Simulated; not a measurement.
# Structure optimisation: titanium, A15

Theory: DFT, revPBE, plane waves (420 eV) with PAW, scalar-relativistic. The PAW files were generated under PBE, with cores re-solved for the functional.

k-point mesh 5×5×5, Fermi-Dirac smearing 0.1 eV, no spin polarisation. Cell and atoms relax.

Starting structure:

```xyz
8
Lattice="5.2081 0.0000 0.0000 0.0000 5.2081 0.0000 0.0000 0.0000 5.2081" Properties=species:S:1:pos:R:3 pbc="T T T"
Ti    0.0000    0.0000    0.0000
Ti    2.6040    2.6040    2.6040
Ti    1.3020    0.0000    2.6040
Ti    3.9061    0.0000    2.6040
Ti    2.6040    1.3020    0.0000
Ti    2.6040    3.9061    0.0000
Ti    0.0000    2.6040    1.3020
Ti    0.0000    2.6040    3.9061
```

Problem. What cell does the relaxation end in?

Solution. Pm-3n with a = 5.235 Å; 17.94 Å³ per atom against 17.66 at the start (1.6 %).

Problem. How much energy does the relaxation gain?

Solution. 1.3 meV per atom.

Path of the relaxation (the plane waves are chosen anew near the end, which can shift the energy a little):

```tsv
step	E − E(final) (meV/atom)	V (Å³/atom)	P (GPa)	max force (eV/Å)
0	1.27	17.658	1.51	0.000
1	1.30	18.209	-1.41	0.000
2	0.03	17.938	-0.03	0.000
3	0.00	17.938	-0.03	0.000
```

The revPBE relaxation behind this (8 atoms in its input) took 6.2 s of wall time on 4 threads of Arm Neoverse V2, with a peak memory of 0.54 GiB. The command was `dft run input.yaml --threads 4 --pin off --max-ram 8192MiB --backend cpu --events-out ev --progress --plain --runs-dir out`. The host was shared, and the program was a development build.
